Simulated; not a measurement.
7 guesses for BeAlS₃ and where they end

Theory: DFT PBE, scalar-relativistic, plane waves, PAW. All cells share a 420 eV cutoff and Γ-centred k meshes spaced at most about 0.3 Å⁻¹ (about 0.25 or finer for metals, 2π included). No spin polarisation in the final relaxations.

Each guess was relaxed in cell and atoms at zero pressure, within the symmetry of its start. All energies are static (0 K, no zero-point motion). Coordination counts S atoms around Al and Be (those within 1.25 times the shortest such distance or 1.15 times the sum of covalent radii; a plus sign parts nearer from farther groups; the shortest distance is added where it is long for a bond).

```tsv
guess	made from	start group	V start (Å³/atom)	end group	V end (Å³/atom)	coordination at the end	gap on mesh (eV)	E over the lowest end (meV/atom)
1	Mn3SnN type	Pm-3m	16.3	Pm-3m (cubic perovskite)	16.2	Be 6, Al 12 from 3.1 Å	0	477
2	FeBiO3 type	R-3m	16.6	R-3m	16.5	Be 6, Al 6+6 from 2.8 Å	0	378
3	NaIO3 type	Cmmm	15.2	?	?	?	?	?
4	random cell	P6/mmm	21.8	P6/mmm	22.2	Be 12 from 3.5 Å, Al 6	0	978
5	BaTiO3 type	P4mm	15.3	P4mm	24.4	Be 4, Al 1+4	0	0
6	random cell	P6/mmm	19.9	P6/mmm	20.7	Be 6 from 2.5 Å, Al 12 from 3.4 Å	0	907
7	random cell	P4/mmm	18.7	P4/mmm	23.4	Be 4, Al 4 from 2.8 Å	0	444
```

Guess 3 as it starts:

```cif
data_structure
_symmetry_space_group_name_H-M 'Cmmm'
_symmetry_Int_Tables_number 65
_cell_length_a 5.7929
_cell_length_b 6.4176
_cell_length_c 4.0802
_cell_angle_alpha 90.000
_cell_angle_beta 90.000
_cell_angle_gamma 90.000
_cell_volume 151.69
loop_
_atom_site_label
_atom_site_type_symbol
_atom_site_symmetry_multiplicity
_atom_site_Wyckoff_symbol
_atom_site_fract_x
_atom_site_fract_y
_atom_site_fract_z
_atom_site_occupancy
Be1 Be 2 c 0.50000 0.00000 0.50000 1
Al1 Al 2 a 0.00000 0.00000 0.00000 1
S1 S 2 d 0.00000 0.00000 0.50000 1
S2 S 4 e 0.25000 0.25000 0.00000 1
```

Problem. Fill in the missing row: what does this guess relax into, and where does it rank?

Solution. It ends in space group Cmmm (No. 65), with a = 4.572 Å, b = 8.250 Å, c = 5.081 Å, 19.2 Å³/atom and no gap. It lies 0.40 eV/atom over the lowest end, above guess 2 and below guess 7. Counting S atoms around Al and Be, this end has Be 2, Al 6 and the lowest (guess 5) has Be 4, Al 1+4. This end holds S–S chains (shortest 2.29 Å); in the lowest (guess 5) the shortest S–S distance is 3.05 Å.

```yaml
crystal:
  lattice:
    - [2.28579, -4.12514, 0.00000]
    - [2.28579, 4.12514, 0.00000]
    - [0.00000, 0.00000, 5.08105]
  atoms:
    - { symbol: Be, position: [0.50000, 0.50000, 0.50000] }
    - { symbol: Al, position: [0.00000, 0.00000, 0.00000] }
    - { symbol: S, position: [0.00000, 0.00000, 0.50000] }
    - { symbol: S, position: [0.00000, 0.50000, 0.00000] }
    - { symbol: S, position: [0.50000, 0.00000, 0.00000] }
```

Formation energies are uncorrected and refer to the elements' standard structures at the same level.

Problem. Is the lowest end bound against the elements?

Solution. Yes: its formation energy is −0.24 eV/atom. Whether it is stable depends on the other phases of the system, which aren't compared here.

No dispersion correction is applied, so the spacing and binding between layers, chains or molecules are poorly described (P4mm, P4/mmm), and this can change margins and order among such cells. In P4mm, R-3m, Cmmm, P4/mmm, Pm-3m and others an odd number of electrons in the primitive cell allows no gap without spin; a larger cell or a magnetic state could open one. A magnetic state wasn't ruled out in cells without spin, among them P4mm, Pm-3m, P6/mmm at 20.7 Å³/atom. The reference form of S is held partly by dispersion forces, which this level lacks. Cells relaxed within their symmetry can be saddle points. A lower structure may well exist outside this small set. Some candidate types were left out of the draw beforehand, so a known form may be missing.

Cost: 7 of the runs behind this (PBE cell relaxation; inputs of 5 atoms) needed 26 s to 4.2 min of wall time each (median 51 s), on one thread of Intel Xeon Platinum 8259CL (Skylake/Cascade Lake). Launch command: `dft run input.yaml --threads 1 --pin off --max-ram 2560MiB --backend cpu --events-out ev --progress --plain --runs-dir out`. The hosts were shared with other jobs. The program was a development build.
